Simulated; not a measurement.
LiAlH4: relaxation of cell and atoms with LDA

The system is LiAlH4.

```
Li Al H
1.0
     3.32230    0.00000    0.00000
     0.00000    3.32230    0.00000
     0.00000    0.00000    5.77483
Li Al H
1 1 4
Cartesian
  1.6611 1.6611 2.8874
  0.0000 0.0000 0.0000
  0.0000 0.0000 4.0261
  1.6611 0.0000 0.0000
  0.0000 1.6611 0.0000
  0.0000 0.0000 1.7487
```

The cell was built by a generator and needn't be a form met in nature.

```json
{
  "Program": "unnamed code",
  "Task": "relaxation of cell and atoms",
  "Functional": "LDA",
  "Potentials or basis": "built-in PAW",
  "Cutoff": "420 eV (not typed: the program's choice for these potentials)",
  "k mesh": "6 × 6 × 4",
  "Occupations": "fermi-dirac, width 0.05 eV",
  "Spin": "no spin polarisation"
}
```

| Item | Value |
| --- | --- |
| Relaxed volume | 10.16 Å³/atom |
| Relaxed cell | a = 3.277 Å, b = 3.277 Å, c = 5.675 Å, α = 90.00°, β = 90.00°, γ = 90.00° |
| Space group after relaxing (to 0.05 Å) | P4/mmm (No. 123) |
| Energy gained by relaxing | 2.4 meV/atom |
| Ionic steps | 7 |
| Pressure after relaxing | 0.0 GPa |
| Band gap on the k mesh | 1.37 eV, direct |

Step by step:
```
step  energy change (eV)  largest force (eV/Å)  volume (Å³)
   1              0.0000                0.0176        63.74
   2             -0.0129                0.0878        61.29
   3             -0.0160                0.0144        61.06
   4             -0.0163                0.0018        61.01
   5             -0.0144                0.0019        61.01
   6             -0.0144                0.0000        60.94
   7             -0.0144                0.0000        60.94
```

Final structure:
```
CELL_PARAMETERS angstrom
3.27716 0.00000 0.00000
0.00000 3.27716 0.00000
0.00000 0.00000 5.67469
ATOMIC_POSITIONS crystal
Li 0.50000 0.50000 0.50000
Al 0.00000 0.00000 0.00000
H 0.00000 0.00000 0.69294
H 0.50000 0.00000 0.00000
H 0.00000 0.50000 0.00000
H 0.00000 0.00000 0.30706
```

Levels at points of the mesh, in eV from the valence-band top:
```
              k point  band 1  band 2  band 3  band 4  band 5  band 6  band 7  band 8  band 9  band 10
   (0.00, 0.00, 0.00)  -46.61   -9.43   -3.93   -3.38   -0.92    5.34    5.34    5.47    7.48     9.49
  (0.00, 0.00, -0.50)  -46.61   -9.29   -5.55   -0.92   -0.79    4.08    5.61    5.61    6.94     7.22
  (0.00, -0.50, 0.00)  -46.61   -7.17   -5.48   -2.56   -2.21    2.75    3.00    5.24    7.27     9.82
 (0.00, -0.50, -0.50)  -46.61   -6.90   -5.46   -4.36    0.00    1.37    5.17    5.45    7.38     8.74
 (-0.50, -0.50, 0.00)  -46.61   -4.52   -4.52   -4.12   -1.55    2.79    2.86    3.50    3.50     5.72
(-0.50, -0.50, -0.50)  -46.61   -4.48   -4.48   -3.32   -3.01    2.47    2.47    2.74    5.13     6.49
```

It took 6.2 s on 2 threads of AMD EPYC 7R13 Processor (Zen 3), on a shared host, peak memory 0.38 GiB.

Caveat: the plane-wave basis is chosen anew once the cell has moved, so the energies of steps on either side of that aren't comparable; the PAW data sets come from PBE, with cores solved anew for the run's functional, which leaves a small shift of forces and pressure. LDA gaps usually lie below the measured ones, often by a third to a half.
